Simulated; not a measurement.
Two states of EuO

```
Eu O
1.0
     5.11568    2.55784    2.55784
     2.55784    5.11568    2.55784
     2.55784    2.55784    5.11568
Eu O
2 2
Direct
  0.00000 0.00000 0.00000
  0.50000 0.50000 0.50000
  0.25000 0.25000 0.25000
  0.75000 0.75000 0.75000
```

Method: PBEsol, with U_eff = 6.25 eV on Eu f (all-electron-ortho-atomic projectors); PAW, plane waves to 420 eV, 6×6×6 Γ-centred mesh, fermi-dirac occupations (width 0.0247 eV), atoms fixed.

State A: Eu1 up, Eu2 down (collinear spin). State B: Eu1 up, Eu2 up (collinear spin).

Problem. Which state is lower, and how do they differ?

Solution. State B is lower by 11.3 meV an atom at zero smearing.

```json
{"state": "A", "free energy (meV/atom)": "11.3", "largest moment in a small sphere (μB)": "6.73", "net moment (μB/cell)": "0.00", "gap on mesh (eV)": "0.90", "pressure (GPa)": "-1.1", "largest force (eV/Å)": "0.00"}
{"state": "B", "free energy (meV/atom)": "0.0", "largest moment in a small sphere (μB)": "6.74", "net moment (μB/cell)": "14.00", "gap on mesh (eV)": "0.15", "pressure (GPa)": "-1.5", "largest force (eV/Å)": "0.00"}
```

Origin: a known structure type with other elements, at an estimated volume, so it need not be a known compound.

Of two timed runs behind this (inputs of 4 atoms), the shorter took 36 s of wall time and the longer 39 s, on one thread (processor not recorded). The program was a development build.
